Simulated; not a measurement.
Trial structure of Lu₂SiF₃, not yet relaxed:

```cif
data_structure
_symmetry_space_group_name_H-M 'P6/mmm'
_symmetry_Int_Tables_number 191
_cell_length_a 5.4898
_cell_length_b 5.4898
_cell_length_c 3.8230
_cell_angle_alpha 90.000
_cell_angle_beta 90.000
_cell_angle_gamma 120.000
_cell_volume 99.78
loop_
_atom_site_label
_atom_site_type_symbol
_atom_site_symmetry_multiplicity
_atom_site_Wyckoff_symbol
_atom_site_fract_x
_atom_site_fract_y
_atom_site_fract_z
_atom_site_occupancy
Lu1 Lu 2 d 0.33333 0.66667 0.50000 1
Si1 Si 1 a 0.00000 0.00000 0.00000 1
F1 F 3 g 0.50000 0.00000 0.50000 1
```

Theory: DFT PBE, scalar-relativistic, plane waves, PAW. Plane waves to 420 eV, a k mesh through Γ of 6×6×4 on the computed 6-atom cell and Gaussian smearing (0.10 eV); no spin polarisation.

Formation energies are uncorrected and refer to the elements' standard structures at the same level (F₂ as a molecule).

Question: What does a single point on this coarse mesh give?

Answer: The pressure is 130.8 GPa (the mean over three directions, positive in compression), the largest force is 0.00 eV/Å (symmetry fixes the atoms), and the energy is +2.35 eV/atom against the elements. The shortest distance is 1.58 Å.

Question: Is it a good guess?

Answer: A poor one: relaxing gains about 4.3 eV/atom (the start's value is from the coarse mesh, so the gain is rough) in 25 ionic steps and ends at −1.91 eV/atom on the finer mesh. The symmetry stays P6/mmm (No. 191). The volume per atom grows by 50.3 %, from 16.6 to 25.0 Å³. The shortest distance goes from 1.58 Å (Lu–F) to 2.09 Å (Lu–F). The ratio c/a of the conventional cell changes by a factor of 0.66. Conventional cell: a = 7.226 Å, c = 3.317 Å. Lu is surrounded by 3 F at 2.09 Å; around Si lie 2 Si at 3.32 Å (long against covalent radii, as for large ions); F has 2 Lu at 2.09 Å.

The last run used a 6×6×12 mesh (in the run's order of axes) for its 6-atom cell and Gaussian smearing of 0.10 eV. An odd number of electrons in the primitive cell allows no gap without spin; a larger cell or a magnetic state could open one. The cell is a metal run without spin; a magnetic state may lie lower. The relaxation can't lower the symmetry of the start, and the grade says only how near the guess is to its own end. A structure relaxed within its symmetry needn't be a true minimum. Another cell of Lu2SiF3 relaxed alike, in P6/mmm, lies 0.38 eV/atom lower, so this cell isn't the stable form at this level.

Wall-clock times with 6 atoms in the input, where recorded: PBE single point, 8.2 s; PBE cell relaxation (4 runs), 18 s to 2.5 min each. They ran on one thread of Intel Xeon Platinum 8488C (Sapphire Rapids). Launch command: `dft run input.yaml --threads 1 --pin off --max-ram 2560MiB --backend cpu --events-out ev --progress --plain --runs-dir out`. This isn't a like-for-like benchmark. The hosts were shared with other jobs. The program was a development build.
